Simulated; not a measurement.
A crystal relaxed with r2SCAN in a plane-wave code has space group P-43m (No. 215) and a = 5.178 Å.

| atom | site | x | y | z |
| --- | --- | --- | --- | --- |
| Xx | 1a | 0.0000 | 0.0000 | 0.0000 |
| Zn | 4e | 0.7724 | 0.7724 | 0.7724 |
| S | 3c | 0.5000 | 0.5000 | 0.0000 |

The r2SCAN gap is direct at Γ: 1.54 eV. HSE06 gives a direct gap of 2.29 eV at Γ. Meshes: r2SCAN 6×6×6, HSE06 4×4×4. r2SCAN's ε∞ is 5.4 in all directions.

Problem. Which element is Xx?
A. O
B. Se
C. Te

Solution. A. Xx is O: Zn4S3O as one 8-atom ordering (P-43m) on the zincblende lattice. O has 4 Zn at 2.04 Å; Zn has 1 O at 2.04 Å and 3 S at 2.32 Å; S has 4 Zn at 2.32 Å.

All values are calculated for a non-magnetic cell, which may be hypothetical.

The meshes of the hybrids are coarse, so their gaps aren't converged to the digits shown.

For a response run the program warns that the ground state's bands aren't all converged, so ε∞ carries an extra error.

Timing: 7 timed runs behind this (inputs of 8 atoms) took 11 to 36 s of wall time each (median 25 s), on 2 threads of AMD EPYC 7R13 (Zen 3), plus one NVIDIA H100 GPU for 3 of the runs. The hosts were shared, and the program was a development build.
